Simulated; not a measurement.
## Structure optimisation: gold, bcc

These are results of DFT, PBE, plane waves (420 eV) with PAW, scalar-relativistic, not measurements.

k-point mesh 14×14×14, Fermi-Dirac smearing 0.1 eV, no spin polarisation. Cell and atoms relax.

Starting structure:

```xyz
1
Lattice="-1.6185 1.6185 1.6185 1.6185 -1.6185 1.6185 1.6185 1.6185 -1.6185" Properties=species:S:1:pos:R:3 pbc="T T T"
Au    0.0000    0.0000    0.0000
```

**Question.** What cell does the relaxation end in?

**Answer.** Im-3m with a = 3.303 Å; 18.01 Å³ per atom against 16.96 at the start (6.2 %).

**Question.** How much energy does the relaxation gain?

**Answer.** 30.0 meV per atom.

The PBE relaxation behind this took 10 s (wall time) on one thread (processor not recorded). The program was a development build.
